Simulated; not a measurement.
# Relaxing iron (hcp)

All numbers below come from DFT, PBEsol, plane waves (420 eV) with PAW, scalar-relativistic. The PAW files were generated under PBE, with cores re-solved for the functional.

k-point mesh 14×14×8, Fermi-Dirac smearing 0.05 eV, starting moments 2.50, -2.50 μB. Cell and atoms relax.

Starting structure:

```
Fe
1.0
     2.55376    0.00000    0.00000
    -1.27688    2.21162    0.00000
     0.00000    0.00000    4.17029
Fe
2
Direct
  0.33333 0.66667 0.25000
  0.66667 0.33333 0.75000
```

Q: The pressure at the start is -24.7 GPa. By how much does the volume change?

A: From 11.78 to 9.82 Å³ per atom, -16.6 %. The final cell has a = 2.430 Å, c = 3.839 Å (c/a = 1.580).

Q: How much energy does the relaxation gain?

A: 235.5 meV per atom.

Q: Which magnetic state does it end in?

A: non-magnetic.

The PBEsol relaxation behind this (2 atoms in its input) took 77 s (wall time) on 2 threads of Arm Neoverse V1. The host was shared, and the program was a development build.
